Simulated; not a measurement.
All numbers below come from DFT PBE, scalar-relativistic, plane waves, PAW. Cutoff 420 eV, Γ-centred meshes of about 0.25 Å⁻¹ or finer for metals and 0.3 Å⁻¹ for insulators (2π included), Gaussian smearing. These runs have no spin polarisation.

A search over trial structures of TiMoSe3 gave this relaxed cell.

```cif
data_structure
_symmetry_space_group_name_H-M 'P 1'
_symmetry_Int_Tables_number 1
_cell_length_a 6.2341
_cell_length_b 6.3183
_cell_length_c 6.7504
_cell_angle_alpha 62.419
_cell_angle_beta 64.550
_cell_angle_gamma 64.427
_cell_volume 203.61
loop_
_atom_site_label
_atom_site_type_symbol
_atom_site_fract_x
_atom_site_fract_y
_atom_site_fract_z
_atom_site_occupancy
Ti1 Ti 0.69946 0.65010 0.98528 1
Ti2 Ti 0.30054 0.34990 0.01472 1
Mo1 Mo 0.13504 0.13693 0.49509 1
Mo2 Mo 0.86496 0.86307 0.50491 1
Se1 Se 0.43174 0.75750 0.72912 1
Se2 Se 0.08351 0.41697 0.73412 1
Se3 Se 0.72506 0.09451 0.78081 1
Se4 Se 0.56826 0.24249 0.27088 1
Se5 Se 0.91649 0.58303 0.26588 1
Se6 Se 0.27494 0.90549 0.21919 1
```

Q: Is this structure dynamically stable?

A: As far as tested, yes. The phonons at Γ show no imaginary mode. (Phonon run: 6×6×6 k mesh, Gaussian smearing of 0.10 eV.) After random moves of the atoms it relaxes back. Other q points weren't tested. The optical modes at Γ run from 72 to 287 cm⁻¹. Around Ti lie 6 Se at 2.53–2.68 Å and 1 Mo at 2.77 Å; Mo has 6 Se at 2.49–2.75 Å, 1 Ti at 2.77 Å and 1 Mo at 2.85 Å; Se on its first site is surrounded by 2 Ti at 2.58–2.62 Å and 2 Mo at 2.62–2.67 Å; around Se on its second site lie 2 Ti at 2.56 Å, 1 Mo at 2.58 Å and 1 Mo at 2.75 Å; 1 more site not described.

Phonons of metals hang on the k mesh and the smearing.

Wall times, where recorded: PBE cell relaxation (10 atoms), 2.3 min on 4 threads; PBE phonon run, 29 min on 3 threads. They ran on Intel Xeon at 2.7 GHz. Launch command of the longer: `dft run input.yaml --threads 3 --pin off --max-ram 7680MiB --backend cpu --events-out ev --progress --plain --runs-dir out`. Each time covers all that its run computed. The hosts were shared with other jobs. The program was a development build.
